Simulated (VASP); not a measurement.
# GaN in VASP: single point with PBEsol

Aim: the single point of GaN with PBEsol.

All numbers are computed with VASP 6.6.1; they aren't measurements. Logs are shortened: lines on timing, memory, paths and dates and some standing lists are left out, and cuts for length are marked.

## 1. The slab as given

The cell holds a slab with vacuum, 2 atoms: a = 3.238 Å, b = 3.238 Å, c = 21.560 Å, α = 90.00°, β = 90.00°, γ = 120.00°.

The cell was built by a generator and needn't be a form met in nature.

## 2. Single point, PBEsol

File INCAR:

```
  PREC = Accurate
  ENCUT = 520
  EDIFF = 1E-7
  ISMEAR = 0
  SIGMA = 0.04
  LREAL = F
  LASPH = T
  NELM = 100
  ALGO = Normal
  ISIF = 2
  LWAVE = F
  LCHARG = F
  LDIPOL = T
  IDIPOL = 3
  DIPOL = 0.5 0.5 0.654
  GGA = PS
  NBANDS = 16
```

File KPOINTS:

```
regular mesh
0
Gamma
  12 12 1
```

File POSCAR:

```
GaN
1.0
    3.2384901340      0.0000000000      0.0000000000
   -1.6192450670      2.8046147259      0.0000000000
    0.0000000000      0.0000000000     21.5600000000
Ga N
1 1
Direct
    0.3333333333      0.6666666667      0.6542400182
    0.0000000000      0.0000000000      0.6546255316
```

Potentials or basis: VASP PAW PBE potentials, release 64 (Ga_d, N).

On the command line:

```sh
$ cat potpaw_PBE.64/Ga_d/POTCAR potpaw_PBE.64/N/POTCAR > POTCAR
$ mpirun -np 1 vasp_std > vasp.out
```

OUTCAR:

```text
PREC = Accurate
   ENCUT = 520
   EDIFF = 1E-7
   ISMEAR = 0
   LREAL = F
   LASPH = T
   NELM = 100
   ISIF = 2
   GGA = PS

 ion  position               nearest neighbor table
   1  0.333  0.667  0.654-   2 1.87   2 1.87   2 1.87
   2  0.000  0.000  0.655-   1 1.87   1 1.87   1 1.87

  LATTYP: Found a hexagonal cell.
 ALAT       =     3.2384901340
 C/A-ratio  =     6.6574234004

  Lattice vectors:

 A1 = (   3.2384901340,   0.0000000000,   0.0000000000)
 A2 = (  -1.6192450670,   2.8046147259,   0.0000000000)
 A3 = (   0.0000000000,   0.0000000000,  21.5600000000)

Analysis of symmetry for initial positions (statically):
=====================================================================
 Subroutine PRICEL returns:
 Original cell was already a primitive cell.

 Routine SETGRP: Setting up the symmetry group for a
 hexagonal supercell.

 Subroutine GETGRP returns: Found  6 space group operations
 (whereof  6 operations were pure point group operations)
 out of a pool of 24 trial point group operations.

The static configuration has the point symmetry C_3v.

Analysis of symmetry for dynamics (positions and initial velocities):
=====================================================================
 Subroutine PRICEL returns:
 Original cell was already a primitive cell.

 Routine SETGRP: Setting up the symmetry group for a
 hexagonal supercell.

 Subroutine GETGRP returns: Found  6 space group operations
 (whereof  6 operations were pure point group operations)
 out of a pool of 24 trial point group operations.

The dynamic configuration has the point symmetry C_3v.

 Subroutine INISYM returns: Found  6 space group operations
 (whereof  6 operations are pure point group operations),
 and found     1 'primitive' translations

----------------------------------------------------------------------------------------

                                     Primitive cell

  volume of cell :     195.8234

  direct lattice vectors                    reciprocal lattice vectors
     3.238490134  0.000000000  0.000000000     0.308785872  0.178277606  0.000000000
    -1.619245067  2.804614726  0.000000000     0.000000000  0.356555213  0.000000000
     0.000000000  0.000000000 21.560000000     0.000000000  0.000000000  0.046382189

  length of vectors
     3.238490134  3.238490134 21.560000000     0.356555213  0.356555213  0.046382189

  position of ions in fractional coordinates (direct lattice)
     0.333333333  0.666666667  0.654240018
     0.000000000  0.000000000  0.654625532

  ion indices of the primitive-cell ions
   primitive index   ion index
                 1           1
                 2           2

----------------------------------------------------------------------------------------

 KPOINTS: regular mesh

Automatic generation of k-mesh.
 Grid dimensions read from file:
 generate k-points for:   12   12    1

 Generating k-lattice:

  Cartesian coordinates                     Fractional coordinates (reciprocal lattice)
     0.025732156  0.014856467  0.000000000     0.083333333  0.000000000  0.000000000
     0.000000000  0.029712934  0.000000000     0.000000000  0.083333333  0.000000000
     0.000000000  0.000000000  0.046382189     0.000000000  0.000000000  1.000000000

  Length of vectors
     0.029712934  0.029712934  0.046382189

  Shift w.r.t. Gamma in fractional coordinates (k-lattice)
     0.000000000  0.000000000  0.000000000

 Subroutine IBZKPT returns following result:
 ===========================================

 Found     19 irreducible k-points:

 Following reciprocal coordinates:
            Coordinates               Weight
  0.000000  0.000000  0.000000      1.000000
  0.083333 -0.000000  0.000000      6.000000
  0.166667  0.000000  0.000000      6.000000
  0.250000 -0.000000  0.000000      6.000000
  0.333333 -0.000000  0.000000      6.000000
  0.416667 -0.000000  0.000000      6.000000
[... 11 lines left out ...]
  0.333333  0.250000  0.000000     12.000000
  0.333333  0.333333  0.000000      2.000000
   k-points           NKPTS =     19   k-points in BZ     NKDIM =     19   number of bands    NBANDS=     16
   number of dos      NEDOS =    301   number of ions     NIONS =      2
   total plane-waves  NPLWV =  92160
   dimension x,y,z NGX =    24 NGY =   24 NGZ =  160
   dimension x,y,z NGXF=    48 NGYF=   48 NGZF=  320
   ions per type =               1   1
   NGX,Y,Z   is equivalent  to a cutoff of  12.32, 12.32, 12.34 a.u.
   NGXF,Y,Z  is equivalent  to a cutoff of  24.64, 24.64, 24.67 a.u.
 SYSTEM =  unknown system
   PREC   = accura    normal or accurate (medium, high low for compatibility)
   ISTART =      0    job   : 0-new  1-cont  2-samecut
   ICHARG =      2    charge: 1-file 2-atom 10-const
   ISPIN  =      1    spin polarized calculation?
   LNONCOLLINEAR =      F non collinear calculations
   LSORBIT =      F    spin-orbit coupling
   LASPH  =      T    aspherical Exc in radial PAW
   ENCUT  =  520.0 eV  38.22 Ry    6.18 a.u.   6.02  6.02 40.09*2*pi/ulx,y,z
   NELM   =    100;   NELMIN=  2; NELMDL= -5     # of ELM steps
   EDIFF  = 0.1E-06   stopping-criterion for ELM
   LREAL  =      F    real-space projection
   EDIFFG = 0.1E-05   stopping-criterion for IOM
   NSW    =      0    number of steps for IOM
   IBRION =     -1    ionic relax: 0-MD 1-quasi-New 2-CG
   NFREE  =      0    steps in history (QN), initial steepest desc. (CG)
   ISIF   =      2    stress and relaxation
   ISYM   =      2    0-nonsym 1-usesym 2-fastsym
   POTIM  = 0.5000    time-step for ionic-motion
   TEBEG  =    0.0;   TEEND  =   0.0 temperature during run
   PSTRESS=    0.0 pullay stress
   NELECT =      18.0000    total number of electrons
   NUPDOWN=      -1.0000    fix difference up-down
   EMIN   =  10.00;   EMAX   =-10.00  energy-range for DOS
   EFERMI =   0.00;   METHOD = LEGACY
   ISMEAR =     0;   SIGMA  =   0.04  broadening in eV -4-tet -1-fermi 0-gaus
   EFERMI_NEDOS =   21; number of points for ismear=-14 and -15
   IALGO  =     38    algorithm
   IMIX   =      4    mixing-type and parameters
     AMIX     =   0.40;   BMIX     =  1.00
     AMIX_MAG =   1.60;   BMIX_MAG =  1.00
  volume/ion in A,a.u.               =      97.91       660.74
  Fermi-wavevector in a.u.,A,eV,Ry     =   0.738829  1.396185  7.426996  0.545869
  Thomas-Fermi vector in A             =   1.832846
   LORBIT       =      0    0 simple, 1 ext, 2 COOP (PROOUT), +10 PAW based schemes
   GGA     = PS    functional components
   LHFCALC =     F    Hartree Fock is set to
   AEXX    =    0.0000 exact exchange contribution
   IVDW    =     0    specifies the selected vdW correction
   LEPSILON=     F    determine dielectric tensor
   LRPA    =     F    only Hartree local field effects (RPA)
 non-spin polarized calculation
 Gauss-broadening in eV      SIGMA  =   0.04
  energy-cutoff  :      520.00
  volume of cell :      195.82
 maximum number of plane-waves:      5352
   NGX = 13   NGY = 13   NGZ = 81

 dipolmoment           0.000000      0.000000     -0.000000 electrons x Angstroem

 number of electron      17.9999984 magnetization

 dipolmoment           0.000000      0.000000      0.002374 electrons x Angstroem

 Free energy of the ion-electron system (eV)
  ---------------------------------------------------
  ext. energy  EPLUGINS =         0.00000000
  ---------------------------------------------------
  free energy    TOTEN  =       -12.21870030 eV

  energy without entropy =      -12.21870030  energy(sigma->0) =      -12.21870030

 E-fermi :  -3.9636     XC(G=0):  -2.0293

 val. band max:       -4.2039070794   @ k =   0.3333   0.3333   0.0000
 cond. band min:      -2.1865602567   @ k =   0.0000   0.0000   0.0000
 fundamental gap:      2.0173468227
 Fermi energy:        -3.9636267686

 k-point     1 :       0.0000    0.0000    0.0000
  band No.  band energies     occupation
      1     -19.3607      2.00000
      2     -17.5824      2.00000
      3     -17.5824      2.00000
      4     -17.3618      2.00000
      5     -17.3618      2.00000
      6     -16.6663      2.00000
[... 8 lines left out ...]
     15       2.8715      0.00000
     16       3.2204      0.00000

 k-point     2 :       0.0833   -0.0000    0.0000
  band No.  band energies     occupation
      1     -19.3103      2.00000
      2     -17.5866      2.00000
      3     -17.5641      2.00000
      4     -17.3696      2.00000
      5     -17.3629      2.00000
      6     -16.6280      2.00000
[... 8 lines left out ...]
     15       3.0194      0.00000
     16       3.2857      0.00000

 k-point     3 :       0.1667    0.0000    0.0000
  band No.  band energies     occupation
      1     -19.1771      2.00000
      2     -17.5919      2.00000
      3     -17.5135      2.00000
      4     -17.3908      2.00000
      5     -17.3661      2.00000
      6     -16.5076      2.00000
[... 8 lines left out ...]
     15       3.4341      0.00000
     16       3.4818      0.00000

 k-point     4 :       0.2500   -0.0000    0.0000
  band No.  band energies     occupation
      1     -19.0110      2.00000
      2     -17.5841      2.00000
      3     -17.4426      2.00000
      4     -17.4190      2.00000
      5     -17.3704      2.00000
      6     -16.2910      2.00000
[... 8 lines left out ...]
     15       3.8601      0.00000
     16       3.9190      0.00000
[... 229 lines left out ...]
 k-point    17 :       0.2500    0.2500    0.0000
  band No.  band energies     occupation
      1     -18.7362      2.00000
      2     -17.5763      2.00000
      3     -17.4562      2.00000
      4     -17.3964      2.00000
      5     -17.3143      2.00000
      6     -15.4797      2.00000
[... 8 lines left out ...]
     15       5.3147      0.00000
     16       5.4921      0.00000

 k-point    18 :       0.3333    0.2500    0.0000
  band No.  band energies     occupation
      1     -18.6943      2.00000
      2     -17.5698      2.00000
      3     -17.4596      2.00000
      4     -17.4043      2.00000
      5     -17.3027      2.00000
      6     -15.2391      2.00000
[... 8 lines left out ...]
     15       6.2319      0.00000
     16       6.3375      0.00000

 k-point    19 :       0.3333    0.3333    0.0000
  band No.  band energies     occupation
      1     -18.6759      2.00000
      2     -17.5732      2.00000
      3     -17.4572      2.00000
      4     -17.4108      2.00000
      5     -17.3022      2.00000
      6     -15.1408      2.00000
[... 8 lines left out ...]
     15       6.9886      0.00000
     16       7.3134      0.00000

------------------------ aborting loop because EDIFF is reached ----------------------------------------

 vacuum level on the upper side and lower side of the slab       (xc-potential included)        -0.095        -0.142

  FORCE on cell =-STRESS in cart. coord.  units (eV):
  Direction    XX          YY          ZZ          XY          YZ          ZX
  --------------------------------------------------------------------------------------
  -------------------------------------------------------------------------------------
  Total       -1.9648719     -1.9648719     -0.0143193      0.0000000     -0.0000000      0.0000000
  in kB      -16.0760846    -16.0760846     -0.1171565      0.0000000     -0.0000000      0.0000000
  external PRESSURE =     -10.7564419 kB  Pullay stress =       0.0000000 kB

 VOLUME and BASIS-vectors are now :
 -----------------------------------------------------------------------------
  energy-cutoff  :      520.00
  volume of cell :      195.82
      direct lattice vectors                 reciprocal lattice vectors
     3.238490134  0.000000000  0.000000000     0.308785872  0.178277606  0.000000000
    -1.619245067  2.804614726  0.000000000     0.000000000  0.356555213  0.000000000
     0.000000000  0.000000000 21.560000000     0.000000000  0.000000000  0.046382189

 POSITION                                       TOTAL-FORCE (eV/Angst)
 -----------------------------------------------------------------------------------
     -0.00000      1.86974     14.10541         0.000000     -0.000000      0.033415
      0.00000      0.00000     14.11373        -0.000000      0.000000     -0.033415
 -----------------------------------------------------------------------------------
    total drift:                               -0.000004      0.000003     -0.000663

  FREE ENERGIE OF THE ION-ELECTRON SYSTEM (eV)
  ---------------------------------------------------
  free  energy   TOTEN  =       -12.2187003021 eV

  energy  without entropy=      -12.2187003021  energy(sigma->0) =      -12.21870030

 vacuum level on the upper side and lower side of the slab         1.134         1.087
```

Run time: 91 s. Hardware: 1 thread of Intel Xeon Platinum 8259CL at 2.50GHz (Skylake/Cascade Lake), shared host; peak memory 0.31 GiB.

What came out:

* Free energy: -12.2187 eV
* Largest force: 0.033 eV/Å
* Band gap on the k mesh: 2.02 eV, indirect (least direct gap 2.40 eV)

Forces on the atoms (eV/Å):
```
Ga   0.000  0.000  0.033
N    0.000  0.000 -0.033
```

Caveat: the PAW data sets were made with another functional, which shifts forces and pressure a little.
